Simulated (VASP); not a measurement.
Set up this calculation in VASP 6.6.1, as the native input.

| Property | Result |
| --- | --- |
| Task | single point |
| Functional | BLYP |
| Potentials or basis | VASP PAW PBE potentials, release 64 (K_sv) |
| Cutoff | 520 eV |
| k mesh | 10 × 10 × 5 |
| Occupations | fermi-dirac, width 0.1 eV |
| Spin | no spin polarisation |
| Dipole correction | no |
| Further INCAR settings | ALGO = Fast; EDIFF = 1e-06; NBANDS = 16 |

The structure of K lies in POSCAR:

```
K
1.0
   -3.1436016355      2.5916938098      2.2834410023
    2.5916938098     -3.1436016355      2.2834410023
    5.7526950055      5.7526950055     -3.2942611958
K
2
Direct
    0.9592493784      0.0407506216      0.0000000000
    0.7907506216      0.2092493784      0.5000000000
```

This isn't the form of K at room conditions, which is bcc.

These files were run (other wordings do the same):

INCAR

```
SYSTEM = K
PREC = Accurate
ENCUT = 520
EDIFF = 1E-6
ISMEAR = -1
SIGMA = 0.1
LREAL = .False.
LASPH = .True.
NELM = 100
ALGO = Fast
ISIF = 2
LWAVE = .False.
LCHARG = .False.
GGA = B5
ALDAX = 1.0
AGGAX = 1.0
AGGAC = 1.0
ALDAC = 0.0
NBANDS = 16
```

KPOINTS

```
regular mesh
0
Gamma
  10 10 5
  0 0 0
```

Potentials or basis: VASP PAW PBE potentials, release 64 (K_sv).

Run with:

```sh
$ cat potpaw_PBE.64/K_sv/POTCAR > POTCAR
$ mpirun -np 1 vasp_std > vasp.out
```

Results of the run:

* Pressure: 0.3 GPa
* Band gap on the k mesh: none (metal or under the smearing width)

Caveat: the PAW data sets were made with another functional, which shifts forces and pressure a little.

Run time: 4.7 min on 1 thread of AMD EPYC 9R14 (Zen 4), on a shared host, peak memory 0.41 GiB.
